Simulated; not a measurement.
Level of theory: DFT PBE, scalar-relativistic, plane waves, PAW. All cells share a 420 eV cutoff and Γ-centred k meshes spaced at most about 0.3 Å⁻¹ (about 0.25 or finer for metals, 2π included). No spin polarisation.

These are static total energies at zero pressure.

Question: Which of these relaxed structures of Ba2HfC2 is the lowest in energy?
1.

```
Ba Hf C
1.0
     5.21657    0.00000    0.00000
     0.00000    5.21657    0.00000
     0.00000    0.00000    4.77548
Ba Hf C
2 1 2
Direct
  0.00000 0.50000 0.50000
  0.50000 0.00000 0.50000
  0.00000 0.00000 0.00000
  0.50000 0.50000 0.13381
  0.50000 0.50000 0.86619
```

2.

```
Ba Hf C
1.0
     4.82185   -3.13568    0.00000
     4.82185    3.13568    0.00000
    -0.05049    0.00000    4.25919
Ba Hf C
2 1 2
Direct
  0.32181 0.32181 0.51167
  0.67819 0.67819 0.48833
  0.00000 0.00000 0.00000
  0.88674 0.11326 0.50000
  0.11326 0.88674 0.50000
```

Answer: 2. The other, cell 1, lies 0.77 eV/atom higher. Forms: cell 2 C2/m; cell 1 P4/mmm. Counting C atoms around Ba and Hf (those within 1.25 times the shortest such distance or 1.15 times the sum of covalent radii, 1.27 where that leaves under three; the shortest distance is added where it exceeds 1.18 times the sum of covalent radii): cell 2 has Ba 4, Hf 4; cell 1 has Ba 4, Hf 8 from 3.7 Å. Cell 2 and cell 1 both hold C–C pairs. Both come from invented guesses. Even the lowest of the cells shown lies +0.19 eV/atom against the elements.

These runs have no spin–orbit coupling, which can matter for Hf. Cells relaxed within their symmetry can be saddle points. Some types were kept out of the candidates beforehand, so the set may lack a known form.
